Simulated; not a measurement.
Relaxing GaCl₂

Method: DFT PBE, scalar-relativistic, plane waves, PAW. Cutoff 420 eV, Γ-centred k mesh, Gaussian smearing, no spin polarisation in the final step.

The start is a random cell of GaCl₂ with space group Imma (No. 74), drawn with lower limits on the distances.

```xyz
6
Lattice="-2.9170 3.5399 3.4311 2.9170 -3.5399 3.4311 2.9170 3.5399 -3.4311" Properties=species:S:1:pos:R:3 pbc="T T T"
Ga    2.9170   -1.7700    2.1238
Ga    0.0000    5.3099    1.3074
Cl    0.0000    2.6549    1.7156
Cl    2.9170    0.8850    1.7156
Cl    2.9170    2.6549    1.7156
Cl    0.0000    0.8850    1.7156
```

Cell and atoms relax at zero pressure; the relaxation can't lower the symmetry of the start. After a coarse first stage the cell is made exact in the group found at 0.06 Å.

Energies over the elements count from the elements' standard structures at the same level (Cl₂ as a molecule), with no empirical corrections.

Q: Which crystal results?

A: It ends in Cmmm (No. 65). Conventional cell: a = 7.185 Å, b = 8.274 Å, c = 3.492 Å. Around Ga lie 4 Cl at 2.50 Å; Cl is coordinated by 2 Ga at 2.50 Å.

Space group Cmmm (No. 65). a = 7.185 Å, b = 8.274 Å, c = 3.492 Å, α = 90.00°, β = 90.00°, γ = 90.00°
```json
{"atom": "Ga", "site": "2d", "symmetry": "mmm", "x": "0.0000", "y": "0.0000", "z": "0.5000"}
{"atom": "Cl", "site": "4g", "symmetry": "2mm", "x": "0.2496", "y": "0.0000", "z": "0.0000"}
```

Q: What are its volume, energy, density and gap?

A: The volume per atom is 34.6 Å³, the density is 2.2 g/cm³ and the energy over the elements is -0.62 eV/atom. The gap on the 10×10×14 mesh is 0 eV (a metal).

The final run used a 10×10×14 mesh on its 3-atom cell and 0.10 eV smearing. For metals, differences of a few meV/atom aren't resolved. No dispersion correction is applied, so the spacing between layers, chains or molecules is poorly fixed, and with it the volume and density. Symmetry constrained the relaxation, so the result can be a saddle point. The steps took of the order of 5 core-minutes in all.